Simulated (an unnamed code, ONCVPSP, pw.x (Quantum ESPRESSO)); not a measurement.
## What a changed setting does to a pw.x run (fcc Zn)

Potential: optimised norm-conserving Vanderbilt (ONCV), ONCVPSP 4.0.1, PBE; core [Ar], reference 3d10 4s1 4p1; waves: 4s: rc 2.50 bohr, ncon 5, nbas 9, qcut 2.5 1/bohr, 2 projectors, debl 2.7 Ha; 4p: rc 2.86 bohr, ncon 4, nbas 8, qcut 2.9 1/bohr, 2 projectors, debl 1.6 Ha; 3d: rc 1.62 bohr, ncon 4, nbas 9, qcut 10.4 1/bohr, 2 projectors, debl 1.6 Ha; local part: polynomial inside 1.50 bohr (lpopt 5, dvloc0 -1 Ha); core correction: Teter function, fcfact 2.5, rcfact 1.1.

The reference run (k-mesh 14³, cutoffs 110/440 Ry, Fermi–Dirac 0.01 Ry, mixing_beta 0.4, conv_thr 1e-9, no spin) gives -0.05 GPa at 15.241 Å³/atom, where all-electron LAPW gives -0.27 GPa. This run, with its own iteration cap, changes ecutwfc (ecutrho with it) to 3, a wrong or extreme entry chosen on purpose.

```
&control
  calculation='scf', prefix='x', pseudo_dir='./', outdir='./tmp', tstress=.true., disk_io='none'
/
&system
  ibrav=0, nat=1, ntyp=1, ecutwfc=3, ecutrho=12, nbnd=14,
  occupations='smearing', smearing='fd', degauss=0.01
/
&electrons
  conv_thr=1e-09, mixing_beta=0.4, electron_maxstep=70
/
ATOMIC_SPECIES
Zn 1.0 Zn.UPF
CELL_PARAMETERS angstrom
  0.00000000 1.96786132 1.96786132
  1.96786132 0.00000000 1.96786132
  1.96786132 1.96786132 0.00000000
ATOMIC_POSITIONS crystal
Zn 0.0000 0.0000 0.0000
K_POINTS automatic
14 14 14 0 0 0
```

```bash
pw.x < Zn.scf.in > Zn.scf.out
```

**Question.** How does the run end?

**Answer.** It stops with "memory_report: more bands than PWs!".

```
Message from routine setup:
     using ibrav=0 with symmetry is DISCOURAGED, use correct ibrav instead
     lattice parameter (alat)  =       5.2591  a.u.
     unit-cell volume          =     102.8514 (a.u.)^3
     number of electrons       =        12.00
     number of Kohn-Sham states=           14
     kinetic-energy cutoff     =       3.0000  Ry
     charge density cutoff     =      12.0000  Ry
     scf convergence threshold =      1.0E-09
     Exchange-correlation= PBE
     number of k points=   104  Fermi-Dirac smearing, width (Ry)=  0.0100
     Error in routine memory_report (1):
     more bands than PWs!
```

The run took about 0.5 s on one core of a shared server CPU.

The version of Quantum ESPRESSO was 7.5.
